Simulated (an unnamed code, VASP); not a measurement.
# One calculation of MgB2, two programs

```
CELL_PARAMETERS angstrom
3.86321 0.00000 0.00000
-1.93161 3.34564 0.00000
0.00000 0.00000 4.84778
ATOMIC_POSITIONS crystal
Mg 0.33333 0.66667 0.25000
Mg 0.66667 0.33333 0.75000
B 0.00000 0.00000 0.00000
B 0.00000 0.00000 0.50000
B 0.33333 0.66667 0.75000
B 0.66667 0.33333 0.25000
```

Change from the starting cell: species swapped into the Dy2Tl type (P6_3/mmc, No. 194).

Alike in both runs: task relaxation of cell and atoms; functional PBE; k mesh 12 × 12 × 8; occupations gaussian, width 0.1 eV; no spin polarisation.

```csv
,VASP,unnamed code
version,VASP 6.6.1,unnamed code
potentials or method,"VASP PAW PBE potentials, release 64 (Mg, B)","scalar-relativistic, plane waves, PAW"
plane-wave cutoff (eV),600,420
valence electrons in the cell,16,32
```

```csv
,VASP,unnamed code,unnamed code less VASP
"gap on the k mesh at the Fermi level, each at its own relaxed structure (eV)",none,none,-
relaxed volume (Å³/atom),10.39,10.39,+0.009
relaxed cell length with the largest relative difference (Å),4.592,4.595,+0.0033
energy change over the relaxation (meV/atom),-10,-10,+0.2
```

A gap of «none» marks a metal or a gap that the smearing closes. The two sets of potentials don't hold the same shells in valence.

How long it took:

- unnamed code: 28 s of wall time on 1 thread of an Intel Xeon Platinum 8559C (Emerald Rapids), started by `dft run input.yaml --threads 1 --pin off --max-ram 2048MiB --backend cpu --events-out ev --progress --plain --runs-dir out`.

Each time is that of a single run on a host shared with other jobs, which can slow it. The unnamed code's time covers its whole relaxation, of 7 steps. The unnamed code was a development build.
